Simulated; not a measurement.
SrCl2 as a single layer and stacked, in the program: the sheet was relaxed with r2SCAN, the bulk with r2SCAN+rVV10. Simulated, non-magnetic, generated structures, which need not be known phases.

2H monolayer:
```
Sr Cl
1.0
     4.18711    0.00000    0.00000
    -2.09356    3.62615    0.00000
     0.00000    0.00000   31.15339
Sr Cl
1 2
Cartesian
  0.0000 2.4174 9.0000
  2.0936 1.2087 10.6539
  2.0936 1.2087 7.3461
```
Periodic in the plane only; c spans the vacuum.

3R-MoS2 type:
Space group R3m:H (No. 160). a = 4.171 Å, b = 4.171 Å, c = 18.405 Å, α = 90.00°, β = 90.00°, γ = 120.00°

| atom | site | symmetry | x | y | z |
| --- | --- | --- | --- | --- | --- |
| Sr | 3a | 3m | 0.6667 | 0.3333 | 0.3331 |
| Cl | 3a | 3m | 0.3333 | 0.6667 | 0.2439 |
| Cl | 3a | 3m | 0.6667 | 0.3333 | 0.0896 |

Bulk gaps (eV; d direct, i indirect): 3R-MoS2 type: r2SCAN 4.87 d (Γ), HSE06 5.57 d (Γ), PBE0 6.29 d (Γ).

Question: What happens to the gap in the single layer?

Answer: r2SCAN 5.45 i (K–Γ (0.62) → M), HSE06 6.30 i (K–Γ (0.62) → Γ), PBE0 7.04 i (K–Γ (0.62) → Γ) eV. With r2SCAN that is +0.58 eV against 3R-MoS2 type. With HSE06 that is +0.73 eV against 3R-MoS2 type. With PBE0 that is +0.75 eV against 3R-MoS2 type.

Question: How does the in-plane lattice length compare?

Answer: 4.187 Å in the sheet, 4.171 Å in 3R-MoS2 type (the functionals differ).

Where an edge lies off the special points, it is a point of the mesh or the k point where a search put PBE's edge or least direct gap, reused for the other functionals, whose own edges may lie a little apart.

The meshes of the hybrids are coarse, so their gaps aren't converged to the digits shown.

Run times: 13 timed runs behind this (inputs of 3 atoms) took 5 s to 3.1 min of wall time each (median 20 s), on 2 threads of AMD EPYC 7R13 (Zen 3) or Intel Xeon Platinum 8488C (Sapphire Rapids), plus one NVIDIA H100 GPU for 4 of the runs. Of these: PBE band structure (2 runs), 5 to 11 s each on 2 threads; PBE0 single point (2 runs), 32 s to 3.1 min each on 2 threads, plus one NVIDIA H100 GPU for one of the runs. Each time covers all that its run computed. The hosts were shared with other jobs. The program was a development build.
